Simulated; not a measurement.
Theory: DFT PBE, scalar-relativistic, plane waves, PAW. All cells share a 420 eV cutoff and Γ-centred k meshes spaced about 0.3 Å⁻¹ or finer (0.25 for metals, 2π included). No spin polarisation.

Temperature and zero-point effects are left out.

Two forms of Tl₃ICl₂ were relaxed alike.

A.

```yaml
crystal:
  lattice:
    - [4.03923, 0.00000, 0.00000]
    - [0.00000, 4.03923, 0.00000]
    - [0.00000, 0.00000, 12.06028]
  atoms:
    - { symbol: Tl, position: [0.50000, 0.50000, 0.18537] }
    - { symbol: Tl, position: [0.50000, 0.50000, 0.50000] }
    - { symbol: Tl, position: [0.50000, 0.50000, 0.81463] }
    - { symbol: I, position: [0.00000, 0.00000, 0.00000] }
    - { symbol: Cl, position: [0.00000, 0.00000, 0.34164] }
    - { symbol: Cl, position: [0.00000, 0.00000, 0.65836] }
```

B.

```yaml
crystal:
  lattice:
    - [4.61243, 0.00000, 0.00000]
    - [-2.30622, 3.99448, 0.00000]
    - [0.00000, 0.00000, 12.35362]
  atoms:
    - { symbol: Tl, position: [0.66667, 0.33333, 0.28879] }
    - { symbol: Tl, position: [0.66667, 0.33333, 0.66286] }
    - { symbol: Tl, position: [0.66667, 0.33333, 0.97689] }
    - { symbol: I, position: [0.33333, 0.66667, 0.47672] }
    - { symbol: Cl, position: [0.00000, 0.00000, 0.13552] }
    - { symbol: Cl, position: [0.33333, 0.66667, 0.82272] }
```

Question: Which would you expect to be lower, and how large is the difference?

Answer: B is lower, by 35 meV/atom. A has I and Cl ordered on caesium chloride sites, space group P4/mmm (No. 123), 32.8 Å³/atom and a gap of 1.79 eV on its mesh; B has space group P3m1 (No. 156), 37.9 Å³/atom and a gap of 2.12 eV. The shortest distance is 3.42 Å (Tl–Cl) in A and 3.27 Å (Tl–Cl) in B. The lower one is the more open, so pressure narrows the difference. In A, around Tl on a site of symmetry 4mm lie 4 Cl at 3.42 Å, 4 I at 3.63 Å, 1 Tl at 3.79 Å, 4 Tl at 4.04 Å and 1 Tl at 4.47 Å; I has 8 Tl at 3.63 Å, 4 I at 4.04 Å and 2 Cl at 4.12 Å; Cl has 8 Tl at 3.42–3.44 Å, 5 Cl at 3.82–4.04 Å and 1 I at 4.12 Å; 1 more site not described. In B, around Tl on its first site lie 3 Cl at 3.27 Å, 3 I at 3.53 Å and 1 Tl at 3.85 Å; I has 6 Tl at 3.52–3.53 Å; Cl on its first site is surrounded by 6 Tl at 3.27–3.31 Å; 3 more sites not described. Both come from trial cells of a structure search, whose lowest cell (P-3m1, 38.0 Å³/atom) lies 21 meV/atom below the lower of the two.

Spin–orbit coupling, which can matter for I and Tl, is left out. Kohn–Sham gaps at this level usually fall short of measured ones. The missing spin–orbit coupling can work the other way here. With atoms moved at random, B came back. A had no clear such test and can be a saddle point. Some structure types and database cells were kept out of the candidates from the start, so a known form may be missing.

Timing: 3 of the runs behind this (PBE cell relaxation; inputs of 6 atoms) needed 63 s to 3 min of wall time each, on one thread of Intel Xeon at 2.5 GHz (Skylake/Cascade Lake). Launch command: `dft run input.yaml --threads 1 --pin off --max-ram 2560MiB --backend cpu --events-out ev --progress --plain --runs-dir out`. The hosts were shared, and the program was a development build.
